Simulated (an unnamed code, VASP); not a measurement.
TiSe, level by level in two programs

```
Ti Se
1.0
     0.00000    3.40340    3.40340
     3.40340    0.00000    3.40340
     3.40340    3.40340    0.00000
Ti Se
2 2
Direct
  0.00000 0.00000 0.00000
  0.50000 0.50000 0.50000
  0.25000 0.25000 0.25000
  0.75000 0.75000 0.75000
```

The cell comes from a database or a generator and needn't be the stable form of this composition.

Single points on this cell with VASP 6.6.1 and the unnamed code. Each row is one pair of runs. Alike in all rows: k mesh: 5 × 5 × 5; smearing: gaussian, width 0.05 eV; VASP's potentials, cutoff: VASP PAW PBE potentials, release 64 (Ti_sv, Se), 520 eV; the unnamed code's potentials, cutoff: unnamed-code PAW, 420 eV.

| level | spin | gap on the k mesh at the Fermi level (eV), VASP | gap on the k mesh at the Fermi level (eV), the unnamed code | least direct gap on the mesh (eV), VASP | least direct gap on the mesh (eV), the unnamed code | pressure (GPa), VASP | pressure (GPa), the unnamed code |
| --- | --- | --- | --- | --- | --- | --- | --- |
| PBE | collinear, antiferromagnetic start | 0.35 | 0.35 | 0.35 | 0.35 | -11.7 | -11.8 |
| PBE | collinear, ferrimagnetic start | 0.35 | 0.35 | 0.35 | 0.35 | -11.7 | -11.8 |
| PBEsol+U (Ti d U = 4 eV) | collinear, ferrimagnetic start | 1.57 | 1.62 | 1.99 | 2.14 | -6.2 | -3.4 |

Gap on the k mesh at the fermi level (eV): the two programs differ by at most 0.053; least direct gap on the mesh (eV): the two programs differ by at most 0.155; pressure (GPa): the two programs differ by at most 2.8.

Caveats: an odd mesh through Γ misses points on the zone boundary, where band edges often lie (VASP); the PAW data sets were made with another functional, which shifts forces and pressure a little (VASP); odd divisions of the mesh miss points on the zone boundary, where band edges often lie, so the gap on the mesh can be too wide (unnamed code); the magnetic or orbital state may not be the lowest (unnamed code); the PAW data sets come from PBE, with cores solved anew for the run's functional, which leaves a small shift of forces and pressure (unnamed code).

Wall times: PBE single point in the unnamed code (2 runs), 4.2 to 6.2 s each on 2 threads; PBEsol+U single point in the unnamed code, 9.4 s on 2 threads. They ran on various AMD EPYC and Intel Xeon processors. The hosts were shared with other jobs. The unnamed code was a development build.
